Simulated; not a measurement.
Computed with DFT PBE, scalar-relativistic, plane waves, PAW. All cells share a 420 eV cutoff and Γ-centred k meshes spaced about 0.3 Å⁻¹ or finer (0.25 for metals, 2π included). No spin polarisation.

All energies are static (0 K, no zero-point motion).

Two forms of K₄TeBr₂ were relaxed alike.

A. Space group Fmmm (No. 69), orthorhombic, a = 8.085 Å, b = 8.409 Å, c = 17.684 Å. Around K lie 1 Te at 3.28 Å, 4 Br at 3.48–3.52 Å and 5 K at 3.87–4.28 Å; Te is surrounded by 4 K at 3.28 Å; Br has 8 K at 3.48–3.52 Å and 4 Br at 4.04–4.20 Å.

B. Space group P4/mmm (No. 123), tetragonal, a = 9.044 Å, c = 4.861 Å. Around K lie 2 Br at 3.26 Å, 2 Te at 3.54 Å and 2 K at 3.65 Å; Te is surrounded by 8 K at 3.54 Å; around Br lie 4 K at 3.26 Å.

Problem. Which would you expect to be lower, and how large is the difference?

Solution. B is lower, by 13 meV/atom. A has space group Fmmm (No. 69), 42.9 Å³/atom and a gap of 1.17 eV on its mesh; B has space group P4/mmm (No. 123), 56.8 Å³/atom and a gap of 1.42 eV. Counting Br or Te atoms around K (for each partner element, those within 1.25 times its shortest distance or 1.15 times the sum of covalent radii, where it is the nearest in units of that sum or under 1.3), A has K 5 and B has K 4. The lower one is the more open, so pressure narrows the difference. Both come from trial cells of a structure search, whose lowest cell (Cmmm, 45.6 Å³/atom) lies 96 meV/atom below the lower of the two.

Spin–orbit coupling, which can matter for Te, is left out. Kohn–Sham gaps at this level usually fall short of measured ones. The missing spin–orbit coupling can work the other way here. Cells relaxed within their symmetry can be saddle points. Some candidate types were left out of the draw beforehand, so a known form may be missing.

Run times: 3 of the runs behind this (PBE cell relaxation; inputs of 7 atoms) needed 1.7 to 2.7 min of wall time each, on one thread of Intel Xeon Platinum 8488C (Sapphire Rapids). Launch command: `dft run input.yaml --threads 1 --pin off --max-ram 2560MiB --backend cpu --events-out ev --progress --plain --runs-dir out`. The hosts were shared, so the times are rough. The program was a development build.
